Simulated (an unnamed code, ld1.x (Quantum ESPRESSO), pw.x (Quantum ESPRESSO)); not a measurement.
**Zr (Z = 40): does the TM potential hold in the solid?**

- Element: Zr
- Generator: ld1.x (Quantum ESPRESSO) 7.5
- Type: norm-conserving Troullier–Martins (Kleinman–Bylander form)
- Functional: PBE
- Relativity: scalar-relativistic
- Frozen core: [Kr]
- Valence charge: 4
- Reference configuration: 4d2 5s1.5 5p0.5
- Partial waves: 5s (bound): rc 2.70 bohr; 5p (bound): rc 2.80 bohr; 4d (bound): rc 1.95 bohr
- Local potential: the d channel
- Core correction: Bessel-smoothed model core inside 1.90 bohr

Atomic tests: cutoffs needed: 30 Ry and 35 Ry (the cutoffs (Ry, on a coarse ladder) from which the occupation-weighted sum of valence levels, in a spherical-Bessel basis at the reference potential, stays within 10 and 1 mRy of its value at 400 Ry); ghost test: ghost states, extra bound levels that the all-electron valence spectrum of the same l lacks: s at -57.9 eV, p at -11.9 eV; a true bound ghost makes a file unfit for plane-wave use (spherical-Bessel basis up to 400 Ry, 20 bohr box); largest excitation error: -65 meV (all-electron minus pseudo) for 4d3 5s1 5p0, out of 7 test configurations.

Crystal test: sc Zr in pw.x 7.5, no spin, 11³ k-points, Fermi–Dirac smearing 0.01 Ry, cutoffs 50/200 Ry. The reference is all-electron LAPW (unnamed code) with the same functional, mesh and smearing; V0 and B0 come from Birch–Murnaghan fits to the pressures at five volumes. Errors are pseudo minus all-electron; Δ is the rms difference of the E(V) curves that follow from these fits, minima aligned, over ±6 % about the mean V0. Mesh and smearing are coarse, so the numbers serve the comparison and aren't converged zero-temperature values; the lattice is a test structure that the element need not adopt.

All-electron: a0 = 2.917 Å (V0 = 24.83 Å³/atom), B0 = 65.9 GPa.

Question: How far does the potential miss the all-electron equation of state?

Answer: mean pressure error (GPa): +23.01. The pressure does not cross zero within the volumes sampled, so no fit is given. This is a poor potential for the solid. Note: ghost states, extra bound levels that the all-electron valence spectrum of the same l lacks: s at -57.9 eV, p at -11.9 eV. A true bound ghost makes a file unfit for plane-wave use.

```tsv
V (Å³/atom)	P all-electron (GPa)	P pseudo (GPa)
23.789	3.03	26.02
24.415	1.13	24.18
25.041	-0.56	22.49
25.667	-2.07	20.95
26.293	-3.42	19.53
```

Question: At the middle volume, how do free energy and pressure move when the wave cutoff is lowered (ecutrho kept at four times it)?

Answer:

```json
{"cutoff (Ry)": "22", "shift of F (meV/atom)": "+91.2", "shift of P (GPa)": "-0.75"}
{"cutoff (Ry)": "30", "shift of F (meV/atom)": "+62.0", "shift of P (GPa)": "+0.55"}
{"cutoff (Ry)": "40", "shift of F (meV/atom)": "+39.6", "shift of P (GPa)": "-0.01"}
```

Input at the middle volume:

```
&control
  calculation='scf', prefix='x', pseudo_dir='./', outdir='./tmp', tstress=.true., disk_io='none'
/
&system
  ibrav=0, nat=1, ntyp=1, ecutwfc=50, ecutrho=200, nbnd=9,
  occupations='smearing', smearing='fd', degauss=0.01
/
&electrons
  conv_thr=1e-09, mixing_beta=0.4, electron_maxstep=70
/
ATOMIC_SPECIES
Zr 1.0 Zr.UPF
CELL_PARAMETERS angstrom
  2.92561533 0.00000000 0.00000000
  0.00000000 2.92561533 0.00000000
  0.00000000 0.00000000 2.92561533
ATOMIC_POSITIONS crystal
Zr 0.0000 0.0000 0.0000
K_POINTS automatic
11 11 11 0 0 0
```

```bash
pw.x < Zr.scf.in > Zr.scf.out
```

Lines of the output:

```
Message from routine setup:
     using ibrav=0 with symmetry is DISCOURAGED, use correct ibrav instead
     lattice parameter (alat)  =       5.5286  a.u.
     unit-cell volume          =     168.9850 (a.u.)^3
     number of electrons       =         4.00
     number of Kohn-Sham states=            9
     kinetic-energy cutoff     =      50.0000  Ry
     charge density cutoff     =     200.0000  Ry
     scf convergence threshold =      1.0E-09
     Exchange-correlation= PBE
     number of k points=    56  Fermi-Dirac smearing, width (Ry)=  0.0100
     iteration #  1     ecut=    50.00 Ry     beta= 0.40
     total energy              =     -23.24044051 Ry
     estimated scf accuracy    <       7.01613817 Ry
     iteration #  2     ecut=    50.00 Ry     beta= 0.40
     total energy              =     -24.81548903 Ry
     estimated scf accuracy    <       0.33424993 Ry
     iteration #  3     ecut=    50.00 Ry     beta= 0.40
     total energy              =     -24.76665510 Ry
     estimated scf accuracy    <       0.07994342 Ry
     iteration #  4     ecut=    50.00 Ry     beta= 0.40
     total energy              =     -24.77370774 Ry
     estimated scf accuracy    <       0.00046363 Ry
     iteration #  5     ecut=    50.00 Ry     beta= 0.40
     c_bands:  2 eigenvalues not converged
     c_bands:  1 eigenvalues not converged
     c_bands:  1 eigenvalues not converged
     total energy              =     -24.77384416 Ry
     estimated scf accuracy    <       0.00002958 Ry
     iteration #  6     ecut=    50.00 Ry     beta= 0.40
     total energy              =     -24.77384575 Ry
     estimated scf accuracy    <       0.00000239 Ry
     iteration #  7     ecut=    50.00 Ry     beta= 0.40
     total energy              =     -24.77384588 Ry
     estimated scf accuracy    <       0.00000004 Ry
     iteration #  8     ecut=    50.00 Ry     beta= 0.40
     the Fermi energy is     6.4183 ev
!    total energy              =     -24.77384589 Ry
     estimated scf accuracy    <          1.6E-10 Ry
     smearing contrib. (-TS)   =      -0.00096156 Ry
     The total energy is F=E-TS. E is the sum of the following terms:
     one-electron contribution =      -0.34431584 Ry
     hartree contribution      =       2.55291252 Ry
     xc contribution           =     -18.77024059 Ry
     ewald contribution        =      -8.21124042 Ry
     convergence has been achieved in   8 iterations
          total   stress  (Ry/bohr**3)                   (kbar)     P=      224.91
     Message from routine punch:
     Nothing written, as per user request (disk_io='none')
```

The run at the middle volume (56 k-points, 8 iterations) took about 3.7 s on one core of a shared host (Neoverse-V2, 32 threads, 247 GiB, load 26).
